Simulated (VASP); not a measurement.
# A VASP 6.6.1 single-point calculation on KH

INCAR

```
LCHARG = .FALSE.
PREC = Accurate
LREAL = .FALSE.
NSW = 0
NELM = 57
ISIF = 2
NBANDS = 12
METAGGA = R2SCAN
EDIFF = 1E-7
LWAVE = .FALSE.
ALGO = Normal
ISMEAR = 1
IBRION = -1
LASPH = .TRUE.
ENCUT = 400
SIGMA = 0.1
```

KPOINTS

```
KPOINTS created by Atomic Simulation Environment
0
Gamma
8 8 8
0 0 0
```

POSCAR

```
K  H
 1.0000000000000000
     0.0000000000000000    3.0772219966000001    3.0772219966000001
     3.0772219966000001    0.0000000000000000    3.0772219966000001
     3.0772219966000001    3.0772219966000001    0.0000000000000000
 K   H
   1   1
Cartesian
  0.0000000000000000  0.0000000000000000  0.0000000000000000
  1.5386109983000000  1.5386109983000000  1.5386109983000000
```

The recommended PBE PAW datasets give the neutral cell 10 valence electrons.

Command

```
mpirun -np 1 vasp_std
```

Task: How does this run end, and what does it give?

Result: It converged. Results: gap between bands v and c on the k mesh 3.97 eV; least direct gap on the k mesh 4.18 eV; pressure 0.1 GPa. Band v is the last that the valence electrons fill when counted band by band, and c is the next.

OSZICAR

```
N       E                     dE             d eps       ncg     rms          rms(c)
DAV:   1     0.341712259754E+02    0.34171E+02   -0.39326E+03   696   0.598E+02
DAV:   2    -0.113146906769E+02   -0.45486E+02   -0.44605E+02   820   0.188E+02
DAV:   3    -0.129227841510E+02   -0.16081E+01   -0.16039E+01  1160   0.258E+01
DAV:   4    -0.129606196970E+02   -0.37836E-01   -0.37851E-01   900   0.324E+00
DAV:   5    -0.129614045958E+02   -0.78490E-03   -0.78487E-03  1064   0.377E-01    0.433E+00
DAV:   6    -0.997940604593E+01    0.29820E+01   -0.10553E+00   940   0.812E+00    0.228E+00
DAV:   7    -0.982532203550E+01    0.15408E+00   -0.94343E-01   820   0.344E+00    0.976E-01
DAV:   8    -0.984912877970E+01   -0.23807E-01   -0.72896E-02   776   0.130E+00    0.676E-01
DAV:   9    -0.986339767671E+01   -0.14269E-01   -0.29146E-02   712   0.122E+00    0.544E-01
DAV:  10    -0.985948830050E+01    0.39094E-02   -0.66055E-03   764   0.411E-01    0.155E-01
DAV:  11    -0.985944480573E+01    0.43495E-04   -0.81230E-04   916   0.166E-01    0.641E-02
DAV:  12    -0.985944731320E+01   -0.25075E-05   -0.87714E-05   788   0.577E-02    0.108E-02
DAV:  13    -0.985945061994E+01   -0.33067E-05   -0.10696E-05   868   0.219E-02    0.256E-03
DAV:  14    -0.985945028203E+01    0.33792E-06   -0.46907E-07   920   0.426E-03    0.995E-04
DAV:  15    -0.985944994075E+01    0.34128E-06   -0.12383E-07   876   0.307E-03    0.572E-04
DAV:  16    -0.985945001963E+01   -0.78882E-07   -0.77315E-09   464   0.776E-04
   1 F= -.98594500E+01 E0= -.98600906E+01  d E =0.192173E-02
```

On sound settings r²SCAN gives a gap of 3.98 eV on its mesh and a pressure of 0.2 GPa for the intended cell.

Time and hardware: the VASP run behind this (2 atoms in its input) took 56 s of wall time on one MPI rank of Intel Xeon Platinum 8488C. The host was shared with other jobs.
